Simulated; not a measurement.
Is this AlB3P4 structure a true minimum?

The cell was found from a structure generator's guess, not taken from experiment.

Level of theory: DFT PBE, scalar-relativistic, plane waves, PAW. Plane waves to 420 eV, a k mesh through Γ of 8×8×8 on the computed 8-atom cell and Gaussian smearing (0.02 eV); no spin polarisation.

The cell below (8 atoms, space group I-42m (No. 121)) is relaxed within its symmetry.

```yaml
crystal:
  lattice:
    - [-2.40496, 2.40496, 4.77999]
    - [2.40496, -2.40496, 4.77999]
    - [2.40496, 2.40496, -4.77999]
  atoms:
    - { symbol: Al, position: [0.00000, 0.00000, 0.00000] }
    - { symbol: B, position: [0.50000, 0.50000, 0.00000] }
    - { symbol: B, position: [0.75000, 0.25000, 0.50000] }
    - { symbol: B, position: [0.25000, 0.75000, 0.50000] }
    - { symbol: P, position: [0.14268, 0.58822, 0.00000] }
    - { symbol: P, position: [0.58822, 0.14268, 0.00000] }
    - { symbol: P, position: [0.85732, 0.85732, 0.44554] }
    - { symbol: P, position: [0.41178, 0.41178, 0.55446] }
```

For the test it was strained at random (σ = 1.5 % a component), the atoms were moved at random (σ = 0.10 Å), and all was relaxed again on a coarse 4×4×4 mesh (in the run’s order of axes) with 0.10 eV smearing, with no symmetry imposed.

Question: Is the structure stable against such a distortion?

Answer: It returns, within 1 meV/atom of the unmoved cell on that mesh and with the same symmetry when read at 0.1 Å. So it is stable against the distortions that fit this cell and that this random move excites. Modes that don't fit the cell aren't tested.

Wall times with 8 atoms in the input, where recorded: PBE single point, 3.1 s; PBE cell relaxation (2 runs), 46 to 68 s each. They ran on one thread of Arm Neoverse V2. Launch command: `dft run input.yaml --threads 1 --pin off --max-ram 2560MiB --backend cpu --events-out ev --progress --plain --runs-dir out`. This isn't a like-for-like benchmark. The hosts were shared, and the program was a development build.
